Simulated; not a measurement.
**ThMn2Si2 in the ThCr2Si2-type structure**

Method: PBE, scalar-relativistic; collinear spin; PAW, 420 eV, Γ-centred 10×10×10 mesh, 0.05 eV Gaussian smearing; PAW files: the program's generated set soft_2.

```
CELL_PARAMETERS angstrom
-1.99127 1.99127 5.21495
1.99127 -1.99127 5.21495
1.99127 1.99127 -5.21495
ATOMIC_POSITIONS crystal
Th 0.00000 0.00000 0.00000
Mn 0.75000 0.25000 0.50000
Mn 0.25000 0.75000 0.50000
Si 0.37626 0.37626 0.00000
Si 0.62374 0.62374 0.00000
```

The start was a prototype's sites filled with these elements; the Crystallography Open Database holds the compound in this structure.

The geometry is fixed. Moments are started on Mn in several ways. Signs follow the order of those atoms. q is the propagation vector of an order in a doubled cell, in units of this cell's reciprocal vectors; doubled cells take an equivalent mesh or are counted from a ferromagnetic run in the same cell, unless said otherwise. Energies count from the first row, the state in which the cell was relaxed.

The starts:
- ferromagnetic
- no spin polarisation
- antiferromagnetic in the cell, signs +-
- antiparallel, q = (0, 1/2, 0), signs ++--
- antiparallel, q = (1/2, 1/2, 1/2), signs ++--
- small parallel moments

**Question.** Which start ends lowest, and how far above it lies the solution without spin polarisation?

**Answer.** Lowest: antiparallel, q = (1/2, 1/2, 1/2), signs ++--. Without spin polarisation the energy is 123 meV/atom higher.

```csv
start,largest typed moment (μB),ΔE (meV/atom),gap on the mesh (eV),P (GPa),final spin moments (μB)
ferromagnetic,1.98,0.0,metal,0.0,Mn 1.81; Si -0.06
no spin polarisation,0.00,114.7,metal,-4.1,none
"antiferromagnetic in the cell, signs +-",3.50,0.0,metal,0.0,Mn 1.81; Si -0.06
"antiparallel, q = (0, 1/2, 0), signs ++--",3.50,30.2,metal,0.7,"Mn 1.91, -1.91"
"antiparallel, q = (1/2, 1/2, 1/2), signs ++--",3.50,-8.6,metal,-0.2,"Mn 1.77, -1.77; Si -0.05, 0.05"
small parallel moments,0.50,0.0,metal,0.0,Mn 1.81; Si -0.06
```

1 further start is left out (unconverged or without a whole record).

These starts lost their opposed signs and ended with parallel moments: antiferromagnetic in the cell, signs +-.

The program noted a lower state or an instability beside: antiparallel, q = (0, 1/2, 0), signs ++--. The lower rows of the table may be what it saw.

The atoms aren't at rest in: no spin polarisation (forces up to 1.00 eV/Å); antiparallel, q = (0, 1/2, 0), signs ++-- (forces up to 0.30 eV/Å); antiparallel, q = (1/2, 1/2, 1/2), signs ++-- (forces up to 0.08 eV/Å), so relaxing would lower these rows.

The cell was relaxed in the state of the first row, and its shape doesn't suit: antiparallel, q = (0, 1/2, 0), signs ++-- (uneven stress of 1.5 GPa).

Without spin polarisation the pressure is 3.9 GPa lower than in the lowest state, so the magnetic solution wants the larger cell.

Only orders that fit these small cells were tried, so the real crystal's order may be another.

Spin–orbit coupling, which matters for such heavy elements, is left out. Site moments are of spin, integrated over atomic spheres.

The open shells may stand above their lowest state.

Timing: 7 of the runs behind this (inputs of 5 to 10 atoms) took 3.3 s to 4.1 min of wall time each (median 28 s), on 4 threads of Arm Neoverse V2. Of these: PBE fixed-volume relaxation (5 atoms), 22 s; PBE single point (5 runs, 5 to 10 atoms), 3.3 s to 1.7 min each. Launch command: `dft run input.yaml --threads 4 --pin off --max-ram 8192MiB --backend cpu --events-out ev --progress --plain --runs-dir out`. Each time covers all that its run computed. The hosts were shared, and the program was a development build.
